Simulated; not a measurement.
Theory: DFT PBE, scalar-relativistic, plane waves, PAW. All cells share a 420 eV cutoff and Γ-centred k meshes spaced about 0.3 Å⁻¹ or finer (0.25 for metals, 2π included). No spin polarisation.

Temperature and zero-point effects are left out.

Two relaxed structures of Si3N2:

A.

```cif
data_structure
_symmetry_space_group_name_H-M 'R-3m:H'
_symmetry_Int_Tables_number 166
_cell_length_a 2.8595
_cell_length_b 2.8595
_cell_length_c 28.6249
_cell_angle_alpha 90.000
_cell_angle_beta 90.000
_cell_angle_gamma 120.000
_cell_volume 202.70
loop_
_atom_site_label
_atom_site_type_symbol
_atom_site_symmetry_multiplicity
_atom_site_Wyckoff_symbol
_atom_site_fract_x
_atom_site_fract_y
_atom_site_fract_z
_atom_site_occupancy
Si1 Si 3 b 0.66667 0.33333 0.83333 1
Si2 Si 6 c 0.00000 0.00000 0.91016 1
N1 N 6 c 0.33333 0.66667 0.93122 1
```

B.

```cif
data_structure
_symmetry_space_group_name_H-M 'Cmc2_1'
_symmetry_Int_Tables_number 36
_cell_length_a 11.3521
_cell_length_b 5.2998
_cell_length_c 4.6700
_cell_angle_alpha 90.000
_cell_angle_beta 90.000
_cell_angle_gamma 90.000
_cell_volume 280.96
loop_
_atom_site_label
_atom_site_type_symbol
_atom_site_symmetry_multiplicity
_atom_site_Wyckoff_symbol
_atom_site_fract_x
_atom_site_fract_y
_atom_site_fract_z
_atom_site_occupancy
Si1 Si 8 b 0.81876 0.17212 0.27898 1
Si2 Si 4 a 0.00000 0.61341 0.70797 1
N1 N 8 b 0.70637 0.36906 0.14353 1
```

Question: Which would you expect to be lower, and how large is the difference?

Answer: B is lower, by 289 meV/atom. A has space group R-3m (No. 166), 13.5 Å³/atom and no gap on its mesh; B has space group Cmc2_1 (No. 36), 14.0 Å³/atom and a gap of 1.17 eV. Counting N atoms around Si (those within 1.25 times the shortest such distance or 1.15 times the sum of covalent radii, 1.27 where that leaves under three; the shortest distance is added where it exceeds 1.18 times the sum of covalent radii; a slash parts the counts of unlike sites), A has Si 3/6 from 3.3 Å and B has Si 3/12 from 3.3 Å. B holds Si–Si units of three or more atoms (shortest 2.37 Å); in A the shortest Si–Si distance is 2.75 Å, near bonding range too. In A, Si on a site of symmetry -3m has 12 Si at 2.75–2.86 Å; Si on a site of symmetry 3m has 3 N at 1.76 Å and 9 Si at 2.75–2.86 Å; around N lie 3 Si at 1.76 Å. In B, around Si on a site of symmetry 1 lie 3 N at 1.74–1.77 Å and 1 Si at 2.37 Å; around Si on a site of symmetry m lie 2 Si at 2.37 Å and 2 Si at 2.63 Å; N is surrounded by 3 Si at 1.74–1.77 Å. Both come from trial cells of a structure search.

No dispersion correction is applied, so the spacing and binding between layers, chains or molecules are poorly described (R-3m), and this can change margins and order among such cells. Kohn–Sham gaps at this level usually fall short of measured ones. Trial moments fell under 0.15 μB along the way in R-3m; another start might hold them. With atoms moved at random, B came back. A had no clear such test and can be a saddle point.

Wall times, where recorded: PBE single point (2 runs, 5 atoms), 10 to 11 s each on one thread; PBE cell relaxation (2 runs, 5 to 10 atoms), 28 s to 2.4 min each on one thread; PBE phonon run, 21 min on 3 threads. They ran on Arm Neoverse V1. Launch command of the longest: `dft run input.yaml --threads 3 --pin off --max-ram 7680MiB --backend cpu --events-out ev --progress --plain --runs-dir out`. The times give a sense of scale, and aren't a controlled comparison. The hosts were shared with other jobs. The program was a development build.
